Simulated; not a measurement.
Theory: DFT PBE, scalar-relativistic, plane waves, PAW. Settings: cutoff 420 eV, Γ-centred meshes spaced at most about 0.3 Å⁻¹, and about 0.25 Å⁻¹ or finer for metals (2π included), Gaussian smearing. No spin polarisation in the final relaxations.

Temperature and zero-point effects are left out. All come from trial cells, and lower structures may exist.

Problem. Order these relaxed structures of Al₅C by energy, lowest first, with the energy over the lowest of them.
1.

```
Al C
1.0
     4.56058    0.00000    0.00000
    -2.28029    3.94958    0.00000
     0.00000    0.00000    5.25441
Al C
5 1
Direct
  0.33333 0.66667 0.24515
  0.33333 0.66667 0.75485
  0.66667 0.33333 0.75485
  0.66667 0.33333 0.24515
  0.00000 0.00000 0.50000
  0.00000 0.00000 0.00000
```

2.

```
Al C
1.0
     0.00000    3.65952    3.65952
     3.65952    0.00000    3.65952
     3.65952    3.65952    0.00000
Al C
5 1
Direct
  0.25000 0.25000 0.25000
  0.62491 0.62491 0.62491
  0.12527 0.62491 0.62491
  0.62491 0.62491 0.12527
  0.62491 0.12527 0.62491
  0.00000 0.00000 0.00000
```

Solution. 1 (0 meV/atom), 2 (152 meV/atom). Forms: 1 P6/mmm; 2 F-43m. Counting Al atoms around C (those within 1.25 times the shortest such distance or 1.15 times the sum of covalent radii; a plus sign parts nearer from farther groups; the shortest distance is added where it is long for a bond): cell 1 has C 2+12 from 2.6 Å; cell 2 has C 16 from 3.0 Å. Even the lowest lies +0.92 eV/atom against the elements.

A magnetic state wasn't ruled out in cells without spin, among them F-43m. Cells relaxed within their symmetry can be saddle points. Some candidate types were left out of the draw beforehand, so a known form may be missing.

Timing: of two of the runs behind this (PBE cell relaxation; inputs of 6 atoms), the shorter took 10 s of wall time and the longer 48 s, on one thread of AMD EPYC 9R45 (Zen 5) or Intel Xeon Platinum 8259CL (Skylake/Cascade Lake). Launch command: `dft run input.yaml --threads 1 --pin off --max-ram 2048MiB --backend cpu --events-out ev --progress --plain --runs-dir out`. The hosts were shared with other jobs. The program was a development build.
